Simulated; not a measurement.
**ZnSe₃: forces and stress of a distorted cell**

Cell: artificial ZnSe₃ built from the ReO3 structure and then distorted, one atom being moved towards a neighbour.

PBE on all-electron LAPW: scalar relativity, no spin–orbit coupling, point nucleus. Coarse mesh: 2×2×2 (half-step shift), σ = 0.15 eV (Fermi–Dirac). For a metal, stress, forces and moments on so few k-points can be far from the converged ones. The run is spin-unpolarised.

Lattice in Å, fractional positions:
```yaml
crystal:
  lattice:
    - [5.13341, -0.06309, -0.00109]
    - [-0.06309, 5.07214, 0.14770]
    - [-0.00109, 0.14770, 4.97646]
  atoms:
    - { symbol: Zn, position: [0.29656, 0.48277, 0.03857] }
    - { symbol: Se, position: [0.81247, 0.51167, 0.05491] }
    - { symbol: Se, position: [0.29595, 0.01326, 0.03799] }
    - { symbol: Se, position: [0.27896, 0.51472, 0.53616] }
```

| atom | Fx (eV/Å) | Fy (eV/Å) | Fz (eV/Å) |
| --- | --- | --- | --- |
| Zn1 | 0.489 | 0.420 | -0.060 |
| Se2 | -0.426 | 0.245 | 0.067 |
| Se3 | -0.016 | -0.941 | -0.002 |
| Se4 | -0.047 | 0.276 | -0.005 |

Stress (GPa; xx, yy, zz, yz, xz, xy; compression positive): -1.95, -0.58, -0.85, 2.41, -0.46, -1.21.

| Quantity | Value |
| --- | --- |
| All-electron E − TS, for this scheme | -247249.797 eV |
| Pressure | -1.13 GPa |
| Largest force | 0.941 eV/Å |
